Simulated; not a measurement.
Pressure against volume: FeP

```
Fe P
1.0
     0.00000    2.34567    2.34567
     2.34567    0.00000    2.34567
     2.34567    2.34567    0.00000
Fe P
1 1
Cartesian
  0.0000 0.0000 0.0000
  2.3457 2.3457 2.3457
```

The cell was built from the rocksalt type and relaxed in the same program, and has space group Fm-3m; it needn't be a known or the stable phase.

Other magnetic orders may lie lower; this is the state that the run reached.

All numbers are computed: DFT, PBE, all-electron LAPW, scalar-relativistic; DFT, PBE, PAW with the program's default frozen-core files, scalar-relativistic.

For LAPW: a Γ-centred 13×13×13 k mesh, Fermi–Dirac smearing of 0.05 eV, basis error target 1 meV/atom, spin-polarised from start moments Fe1 3 μB. PAW takes a cutoff of 420 eV at this cell. The runs share mesh, smearing and spin set-up. Plane-wave (PAW) pressures include the program's estimate of the Pulay term.

The cell above is scaled evenly, with fractional coordinates and shape held.

| V/V(cell) | V (Å³/atom) | P, LAPW (GPa) | P, PAW (GPa) | moment, LAPW (μB) |
| --- | --- | --- | --- | --- |
| 0.9500 | 12.261 | 4.78 | 4.67 | 1.27 |
| 0.9750 | 12.584 | 3.47 | 3.38 | 1.69 |
| 1.0000 | 12.906 | 0.06 | 0.02 | 1.79 |
| 1.0250 | 13.229 | -1.84 | -1.86 | 2.00 |
| 1.0500 | 13.552 | -3.88 | -3.92 | 2.16 |

The moment jumps between volumes, so a single smooth equation of state doesn't describe these points.

Cost: 10 timed runs behind this (inputs of 2 atoms) took 8.5 to 50 s of wall time each (median 31 s), on one thread (processor not recorded). The program was a development build.
